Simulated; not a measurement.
All numbers below come from an electronic-structure code, DFT PBE, scalar-relativistic, plane waves, PAW. All cells share a 420 eV cutoff and Γ-centred k meshes spaced at most about 0.3 Å⁻¹ (about 0.25 or finer for metals, 2π included). No spin polarisation in the final relaxations.

Temperature and zero-point effects are left out.

Two relaxed structures of SiGe:

A.

```yaml
crystal:
  lattice:
    - [2.92734, 0.00000, 0.00000]
    - [0.00000, 2.92734, 0.00000]
    - [0.00000, 0.00000, 4.04544]
  atoms:
    - { symbol: Si, position: [0.50000, 0.50000, 0.50000] }
    - { symbol: Ge, position: [0.00000, 0.00000, 0.00000] }
```

B.

```yaml
crystal:
  lattice:
    - [2.77042, 0.00000, 0.00000]
    - [-1.38521, 2.39925, 0.00000]
    - [0.00000, 0.00000, 5.15438]
  atoms:
    - { symbol: Si, position: [0.00000, 0.00000, 0.00000] }
    - { symbol: Ge, position: [0.00000, 0.00000, 0.50000] }
```

**Question.** Which form is favoured at zero pressure, and by what margin per atom?

**Answer.** B is lower, by 182 meV/atom. A has the CuAu (L1_0) type, space group P4/mmm (No. 123), 17.3 Å³/atom and no gap on its mesh; B has space group P6/mmm (No. 191), 17.1 Å³/atom and no gap. Counting Ge atoms around Si (those within 1.25 times the shortest such distance or 1.15 times the sum of covalent radii; the shortest distance is added where it is long for a bond), A has Si 8 from 2.9 Å and B has Si 2. Even the lower one lies +0.33 eV/atom against the reference forms of the elements (uncorrected), so neither is stable at this level. In A, Si is surrounded by 8 Ge at 2.89 Å and 4 Si at 2.93 Å; Ge has 8 Si at 2.89 Å and 4 Ge at 2.93 Å. In B, Si is surrounded by 2 Ge at 2.58 Å and 6 Si at 2.77 Å; Ge has 2 Si at 2.58 Å and 6 Ge at 2.77 Å. Both come from invented guesses.

Cells relaxed within their symmetry can be saddle points.

Cost: of two of the runs behind this (PBE cell relaxation; inputs of 2 atoms), the shorter needed 34 s of wall time and the longer 61 s, on one thread of Intel Xeon Platinum 8488C (Sapphire Rapids). Launch command: `dft run input.yaml --threads 1 --pin off --max-ram 2560MiB --backend cpu --events-out ev --progress --plain --runs-dir out`. The hosts were shared, and the program was a development build.
